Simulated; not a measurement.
**EuSe (rocksalt): zero-pressure volume and bulk modulus with r²SCAN + D4**

The task here is to estimate one member of a computed series from the others.

Program: an electronic-structure code. Level of theory: DFT r²SCAN + D4 with U = 4 eV on Eu 4f, scalar-relativistic, plane waves, PAW. These are calculated values, not measurements.

1 further run of the same task is left out (set aside as unsound or not needed).

## The system as given

The structure is cubic, space group Fm-3m (No. 225). The conventional cell has a = 6.178 Å, b = 6.178 Å, c = 6.178 Å, α = 90.00°, β = 90.00°, γ = 90.00°. Around Eu (site symmetry m-3m) lie 6 Se at 3.09 Å. Se (site symmetry m-3m) is surrounded by 6 Eu at 3.09 Å.

Coordinates:

```
Eu Se
1.0
     0.00000    3.08900    3.08900
     3.08900    0.00000    3.08900
     3.08900    3.08900    0.00000
Eu Se
1 1
Cartesian
  3.0890 3.0890 3.0890
  0.0000 0.0000 0.0000
```

An earlier run on this cell at PBE+U (U_eff = 6 eV on Eu 4f) gave 1.06 GPa at 29.475 Å³/atom (6×6×6 mesh), mesh gap 0.75 eV, moments in the atoms' spheres Eu 6.89; Se -0.06 μB.

The first run:

File input.yaml:

```yaml
crystal:
  lattice:
    - [0.0, 3.0890002107, 3.0890002107]
    - [3.0890002107, 0.0, 3.0890002107]
    - [3.0890002107, 3.0890002107, 0.0]
  atoms:
    - { symbol: Eu, position: [0.5, 0.5, 0.5], spin: 7.58 }
    - { symbol: Se, position: [0.0, 0.0, 0.0] }
basis:
  ecutwfc: 500
  ecutrho_ratio: 4
kpoints:
  mp_grid: { grid: [6, 6, 6] }
hamiltonian:
  xc: r2scan
  dispersion: d4
  hubbard: { sites: [{ species: Eu, l: f, u_eff: 4.0 }] }
scf:
  occupations: { method: gaussian, width: 0.05 }
  lower_state_search: "off"
output:
  forces: true
  stress: true
  eigenvalues: true
  populations: true
  hubbard: { sites: [{ species: Eu, l: f }] }
magnetization:
  spin_polarized: true
checkpoint:
  read: start.run
  write: ck
  compress: false
  write_wavefunctions: false
  write_every: 100000
```

start.run holds the state of a PBE+U run on this cell.

Started as:

```sh
$ dft run input.yaml --threads 4 --pin off --max-ram 6144MiB --backend cpu --events-out ev --progress --plain --runs-dir out
```

Steps of the session up to this table: At the given cell; Stepping to 29.357 Å³/atom; Stepping to 29.420 Å³/atom; Volume × 0.98 of the new zero; Volume × 1.02 of the new zero; Volume × 0.96 of the new zero; Volume × 1.04 of the new zero.

One of the session's tables, all rows but one given; the rest of the session is left out.

It belongs to the step «Energy and pressure against volume». 

| volume (Å³/atom) | energy (meV/atom) | pressure (GPa) |
| --- | --- | --- |
| 28.243 | 7.46 | 2.11 |
| 28.832 | ? | ? |
| 29.420 | 0.00 | 0.00 |
| 30.008 | 1.67 | -0.90 |
| 30.597 | 6.51 | -1.71 |

**Question.** Estimate the row for volume (Å³/atom) = 28.832.

Worked estimate for «energy (meV/atom)». A straight line through the neighbours (28.243, 7.46) and (29.420, 0.00) gives 7.46 + (0.00 − 7.46) × (28.832 − 28.243) / (29.420 − 28.243) = 3.73; a parabola fitted to 3 rows on both sides gives 1.93.

As computed: energy (meV/atom): 1.78; pressure (GPa): 1.00. In «energy (meV/atom)» the line misses by +1.95 and the parabola by +0.15.

Limits of these values: Warnings in the runs' records: stability check not made.

Cost: 8 of the runs behind this (inputs of 2 atoms) needed 0.61 to 2 s of wall time each (median 1.8 s), on 4 threads of AMD EPYC 9R45 (Zen 5). Of these: PBE+U single point, 0.61 s. The hosts were shared with other jobs. The program was a development build.
